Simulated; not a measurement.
An input:

```yaml
crystal:
  lattice:
    - [2.4489784519, 0.0, 0.0]
    - [-1.224489226, 2.1208775527, 0.0]
    - [0.0, 0.0, 4.0657612409]
  atoms:
    - { symbol: Ni, position: [0.3333333333, 0.6666666667, 0.25], spin: 0.767, spin_axis: [0, 0, 1] }
    - { symbol: Ni, position: [0.6666666667, 0.3333333333, 0.75], spin: 0.767, spin_axis: [0, 0, 1] }
hamiltonian:
  xc: r2scan
  pseudopotentials:
    kind: paw_fr
    paw:
      Ni: "pseudopotentials/Ni.paw"
basis:
  ecutwfc: 500
  fft_grid_basis: typed
kpoints:
  mp_grid: { grid: [15, 15, 8], shift: [0, 0, 0] }
magnetization:
  noncollinear: true
  spin_orbit: true
scf:
  occupations: { method: fermi_dirac, width: 0.05 }
output:
  write_density: true
  write_potential: true
  elf: true
  volumetric_format: npy
```

Terminal output

```
Engine: dft, x86_64-unknown-linux-gnu
Pseudopotentials: kind: paw_fr
Pseudopotential: Ni, paw_fr, valence charge 18, recommended cutoff 500 eV (meta_gga) 
Functional definition: r2SCAN
  parameter k0 = 0.174
  parameter k1 = 0.065
  parameter a1 = 4.9479
  exchange = r2scan_x(k0 = k0, k1 = k1, a1 = a1)
  correlation = r2scan_c
Crystal: 2 atoms, lattice volume = 21.117 Å³
Basis set: ecut = 500 eV, 549 PW (Γ), exchange–correlation on 72×72×120 points (64 copies of the dense FFT grid, shifted against one another)
Bands: 44, of which v1, the nominal top of the filled ones, is band 36 counted from 1 (35 counted from 0)
Symmetry: 12 space group operations + 12 with time reversal
Magnetic group: BNS 194.270 (UNI 1500), of the structure as read, at distance tolerance 2.8e-5 Å
k-points: 135 of 1800 (time reversal used)
Projection manifold: j_resolved (fully-relativistic pseudo-atomic orbitals)
Non-local potential: Ni, projectors of the file, l = 0: 3, l = 1: 4, l = 2: 6, l = 3: 2
PAW form: soft (Blöchl's): semilocal exchange-correlation on the pseudo side does not see the compensation charge
PAW frozen core: Ni, regenerated for the run's functional (the file was generated under x = pbe(κ = 0.804, μ = 0.2195149727645171), c = pbe(β = 0.06672455060314922))
PAW one-centre angular grid: Ni, 590 points (default); XC on 160 Gauss nodes
Initial density: superposition of atomic densities (chi_scale 0.1, normalization cell)
Starting moments: Σ|m| = 1.534 μB on 2 of 2 sites
Initial wavefunctions: pseudopotential atomic-orbital guess
Functional: x = r2scan, c = r2scan; τ floored in thin density (d = 2e-4 eV/Å³)
iter 1 solved again at ethr=5.83e-4 eV; its pass at ethr=3.10e-3 eV (dr2=2.10e-1 eV) is discarded
SCF iter   1: F=—  HF=-11687.185536 eV  |F-HF|=—  |Δ(HF+E_count)|=         —  Δρ=4.39e-2  dr2=1.97e-1  dr2_τ=1.46e-2  dr2_m=2.73e-2  ethr=5.83e-4  |M|=1.34e0 ∫|m|=1.42e0 μB  |m|>n=0.0e0 m-floor=0.0e0 τ_xc=1.9e-32  β_m=1.00  ⟨swp⟩=1.6  Hψ=38285  notcnv=0
SCF iter   2: F=—  HF=-11687.374766 eV  |F-HF|=—  |Δ(HF+E_count)|=   1.89e-1  Δρ=2.78e-2  dr2=8.42e-2  dr2_τ=1.71e-3  dr2_m=1.02e-2  ethr=5.48e-4  |M|=1.33e0 ∫|m|=1.52e0 μB  |m|>n=0.0e0 m-floor=0.0e0 τ_xc=4.0e-5  β_m=1.00  ⟨swp⟩=3.0  Hψ=10952  notcnv=0  defer=10  κ⁻¹=1.0e0(r=1)
SCF iter   3: F=—  HF=-11687.399846 eV  |F-HF|=—  |Δ(HF+E_count)|=   2.51e-2  Δρ=6.59e-3  dr2=1.73e-3  dr2_τ=2.63e-4  dr2_m=2.10e-3  ethr=2.34e-4  |M|=1.33e0 ∫|m|=1.57e0 μB  |m|>n=0.0e0 m-floor=0.0e0 τ_xc=8.7e-5  β_m=1.00  ⟨swp⟩=3.0  Hψ=12722  notcnv=0  defer=109  κ⁻¹=1.6e-3(r=2)
SCF iter   4: F=—  HF=-11687.412085 eV  |F-HF|=—  |Δ(HF+E_count)|=   1.22e-2  Δρ=1.20e-2  dr2=1.63e-2  dr2_τ=1.53e-5  dr2_m=3.54e-4  ethr=4.82e-6  |M|=1.33e0 ∫|m|=1.59e0 μB  |m|>n=0.0e0 m-floor=0.0e0 τ_xc=1.5e-4  β_m=1.00  ⟨swp⟩=3.1  Hψ=15224  notcnv=0  defer=157  κ⁻¹=9.7e-4(r=3)
...
SCF iter  19: F=—  HF=-11687.448776 eV  |F-HF|=—  |Δ(HF+E_count)|=   4.79e-6  Δρ=1.03e-5  dr2=2.80e-9  dr2_τ=6.71e-11  dr2_m=5.19e-9  ethr=4.79e-11  |M|=1.35e0 ∫|m|=1.68e0 μB  |m|>n=0.0e0 m-floor=0.0e0 τ_xc=1.2e-3  β_m=1.20  ⟨swp⟩=5.4  Hψ=24790  notcnv=0  κ⁻¹=2.4e-6(r=8)
SCF iter  20: F=-11687.448776 eV  HF=-11687.448776 eV  |F-HF|=1.44e-8  |Δ(HF+E_count)|=   2.24e-7  Δρ=4.90e-6  dr2=2.35e-9  dr2_τ=1.31e-11  dr2_m=7.38e-10  ethr=7.77e-12  |M|=1.35e0 ∫|m|=1.68e0 μB  |m|>n=0.0e0 m-floor=0.0e0 τ_xc=1.2e-3  ⟨swp⟩=4.3  Hψ=21266  notcnv=0
SCF 1 converged in 20 iterations: F = -11687.448776 eV  dr2 = 2.35e-9
SCF converged after 20 iterations
Stability not checked: this state was not tested for a lower state beside it, because the mixer in use, unlike msr1, does not test its closes by its own steps (another_mixer; see scf.mixing.algorithm and scf.lower_state_search)
Magnetization: |M| = 1.3512 μB,  M = (+0.0000, +0.0000, +1.3512) μB
Absolute magnetization: 1.6782 μB (∫|m|, with the PAW one-centre terms)
  site 0: m = (-0.0000, -0.0000, +0.7418) μB, |m| = 0.7418 μB  (R = 1.01 Å)
  site 1: m = (+0.0000, -0.0000, +0.7418) μB, |m| = 0.7418 μB  (R = 1.01 Å)
Free energy (F): -11687.448776 eV
Harris-Foulkes:  -11687.448776 eV  (|F-HF|=1.44e-8)
Internal energy: -11687.422398 eV  (E = F + TS)
E sigma→0 (E₀):  -11687.435587 eV
Entropy (-TS):   -0.026378 eV (-13.189 meV/atom)
Fermi energy:    18.771227 eV
--- Per-component energies (eV) ---
  E_band       = -597.225758
  E_kinetic    = 564.808192
  E_local      = -6790.153676  (includes V_loc(G=0)·N_el)
  E_nonlocal   = 1280.719973
  E_hartree    = 2842.745855
  E_xc         = -157.769802
  E_vxc        = -234.243591  (∫ρ·V_xc dr)
  E_paw        = -3285.292082  (= ΣΔE_a)
  E_vpaw       = -1121.216303  (= ΣTr[D̂ρ^β])
  E_aug_tail   = 0.000476  (compensation charges beyond the density's cutoff)
  E_vtau       = 17.372732  (kinetic-family band-sum trace: ∫τ·v_τ [+ j·A + Jᵃ·Aᵃ] dr)
  E_ewald      = -6141.880909
  E_core_change = -0.600424  (= ΣΔE_core)
  E_smearing   = -0.026378  (= −TS)
  E_closure    = 0.000000  (closes the sum)
  Σ components = -11687.448776   (vs F -11687.448776, Δ=0.00e0)
--- Band table (eV; the first three rows and the last of 135) ---
  k-point 0: bands = ["-88.9081", "-88.8719", "-87.6726", "-87.6342", "-48.9600", "-48.8992", "-48.6360", "-48.4835", "-47.0250", "-46.9917", "-46.4871", "-46.3695", "-46.2353", "-46.0130", "-45.7889", "-45.7534", "8.7919", "9.0594", "13.2973", "13.9382", "15.7269", "15.8318", "16.0175", "16.0943", "16.2877", "16.7269", "16.8376", "16.9172", "17.1049", "17.1153", "17.2472", "17.4074", "17.5847", "17.6795", "17.7195", "17.8339", "17.8485", "18.0589", "18.5900", "18.6970", "24.3849", "25.1058", "42.1508", "42.3945"]
  k-point 1: bands = ["-88.9068", "-88.8733", "-87.6712", "-87.6357", "-48.9576", "-48.9014", "-48.6300", "-48.4892", "-47.0237", "-46.9930", "-46.4828", "-46.3742", "-46.2270", "-46.0216", "-45.7876", "-45.7548", "8.9515", "9.2180", "13.2364", "13.7752", "15.6922", "15.8149", "15.9903", "16.0658", "16.2543", "16.7883", "16.8864", "16.8949", "17.0542", "17.0846", "17.2172", "17.3611", "17.4453", "17.4554", "17.6870", "17.7169", "17.7597", "17.8196", "18.5890", "18.6866", "25.3492", "25.9450", "42.0369", "42.3009"]
  k-point 2: bands = ["-88.9028", "-88.8772", "-87.6670", "-87.6399", "-48.9509", "-48.9078", "-48.6132", "-48.5054", "-47.0201", "-46.9966", "-46.4706", "-46.3875", "-46.2033", "-46.0461", "-45.7837", "-45.7586", "9.4223", "9.6846", "12.9668", "13.2080", "15.6006", "15.7877", "15.9480", "15.9924", "16.1689", "16.3659", "16.8385", "16.8468", "16.8544", "16.9858", "16.9953", "17.0829", "17.1851", "17.2520", "17.6714", "17.7610", "17.9016", "17.9571", "18.5638", "18.6440", "27.5574", "27.9821", "39.9103", "39.9405"]
  k-point 134: bands = ["-88.8586", "-88.8586", "-87.6200", "-87.6200", "-49.0391", "-49.0355", "-48.5961", "-48.5944", "-47.1554", "-47.1532", "-46.5092", "-46.5041", "-46.1412", "-46.1163", "-45.9258", "-45.9059", "14.7684", "14.8169", "14.8413", "14.9184", "15.4274", "15.4283", "15.4974", "15.5203", "15.5477", "15.5852", "16.2114", "16.3145", "16.5718", "16.7156", "17.5318", "17.6617", "17.6751", "17.6978", "19.0064", "19.0332", "24.4326", "24.4628", "24.6885", "24.6943", "26.0213", "26.0580", "26.3158", "26.3345"]
```

Command:

```sh
dft run input.yaml --threads 1 --pin off --max-ram 3584MiB --backend cpu --events-out ev --progress --plain --runs-dir out
```

On 1 thread of Intel(R) Xeon(R) Platinum 8259CL CPU @ 2.50GHz (Skylake/Cascade Lake) (shared host) this took about 200 s of wall time and 200 s of CPU time.
